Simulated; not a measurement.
Computed with DFT PBE, scalar-relativistic, plane waves, PAW. All cells share a 420 eV cutoff and Γ-centred k meshes spaced about 0.3 Å⁻¹ or finer (0.25 for metals, 2π included). No spin polarisation.

Temperature and zero-point effects are left out.

Two relaxed structures of Si3Br:

A.

```yaml
crystal:
  lattice:
    - [1.95060, 1.12618, 15.16694]
    - [-1.95060, 1.12618, 15.16694]
    - [0.00000, -2.25236, 15.16694]
  atoms:
    - { symbol: Si, position: [0.07733, 0.07733, 0.07733] }
    - { symbol: Si, position: [0.39401, 0.39401, 0.39401] }
    - { symbol: Si, position: [0.34190, 0.34190, 0.34190] }
    - { symbol: Si, position: [0.65810, 0.65810, 0.65810] }
    - { symbol: Si, position: [0.92267, 0.92267, 0.92267] }
    - { symbol: Si, position: [0.60599, 0.60599, 0.60599] }
    - { symbol: Br, position: [0.12666, 0.12666, 0.12666] }
    - { symbol: Br, position: [0.87334, 0.87334, 0.87334] }
```

B.

```yaml
crystal:
  lattice:
    - [3.89203, 0.00000, 0.00000]
    - [-1.94601, 3.37059, 0.00000]
    - [0.00000, 0.00000, 15.23235]
  atoms:
    - { symbol: Si, position: [0.66667, 0.33333, 0.23279] }
    - { symbol: Si, position: [0.33333, 0.66667, 0.18265] }
    - { symbol: Si, position: [0.33333, 0.66667, 0.76721] }
    - { symbol: Si, position: [0.66667, 0.33333, 0.81735] }
    - { symbol: Si, position: [0.33333, 0.66667, 0.02598] }
    - { symbol: Si, position: [0.66667, 0.33333, 0.97402] }
    - { symbol: Br, position: [0.66667, 0.33333, 0.38008] }
    - { symbol: Br, position: [0.33333, 0.66667, 0.61992] }
```

Question: Which form is favoured at zero pressure, and by what margin per atom?

Answer: A is lower, by 11 meV/atom. A has space group R-3m (No. 166), 25.0 Å³/atom and a gap of 0.90 eV on its mesh; B has space group P-3m1 (No. 164), 25.0 Å³/atom and a gap of 0.69 eV. A and B both hold Si–Si nets. In A, Si on its first site is surrounded by 1 Br at 2.24 Å and 3 Si at 2.38 Å; Si on its second site is surrounded by 4 Si at 2.37–2.38 Å; Br is surrounded by 1 Si at 2.24 Å; 1 more site not described. In B, around Si on its first site lie 1 Br at 2.24 Å and 3 Si at 2.37 Å; Si on its second site is surrounded by 4 Si at 2.37–2.39 Å; Br is surrounded by 1 Si at 2.24 Å; 1 more site not described. Both come from trial cells of a structure search.

No dispersion correction is applied, so the spacing and binding between layers, chains or molecules are poorly described (R-3m, P-3m1), and this can change margins and order among such cells. Kohn–Sham gaps at this level usually fall short of measured ones. With atoms moved at random, A and B came back.

Cost: of two of the runs behind this (PBE cell relaxation; inputs of 8 atoms), the shorter took 99 s of wall time and the longer 6.5 min, on one thread of Intel Xeon at 2.7 GHz. Launch command: `dft run input.yaml --threads 1 --pin off --max-ram 2560MiB --backend cpu --events-out ev --progress --plain --runs-dir out`. The hosts were shared, so the times are rough. The program was a development build.
